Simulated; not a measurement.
Two states of PdF2

```
CELL_PARAMETERS angstrom
5.03060 0.00000 0.00000
0.00000 5.03060 0.00000
0.00000 0.00000 3.30687
ATOMIC_POSITIONS crystal
Pd 0.00000 0.00000 0.00000
Pd 0.50000 0.50000 0.50000
F 0.30400 0.30400 0.00000
F 0.69600 0.69600 0.00000
F 0.80400 0.19600 0.50000
F 0.19600 0.80400 0.50000
```

The numbers come from plane-wave PAW DFT: r2SCAN, with U_eff = 3.1 eV on Pd d (all-electron-ortho-atomic projectors), 500 eV, 5×5×7 Γ-centred k points, fermi-dirac occupations (width 0.0234 eV). Nothing was relaxed.

State A: Pd1 up, Pd2 down (collinear spin). State B: Pd1 up, Pd2 up (collinear spin).

Q: Compare the two self-consistent states.

A: State A is lower by 25.9 meV an atom at zero smearing.

```csv
state,free energy (meV/atom),largest moment in a small sphere (μB),net moment (μB/cell),gap on mesh (eV),pressure (GPa),largest force (eV/Å)
A,0.0,1.45,0.00,2.95,2.3,0.14
B,25.9,1.49,4.00,1.80,3.1,0.06
```

Origin: a known structure type with other elements, at an estimated volume, so it need not be a known compound. Caveats: an odd or shifted mesh can miss the band edges, so this level's true gap may be smaller.

Cost: of two timed runs behind this (inputs of 6 atoms), the shorter took 85 s of wall time and the longer 2 min, on one thread (processor not recorded). The program was a development build.
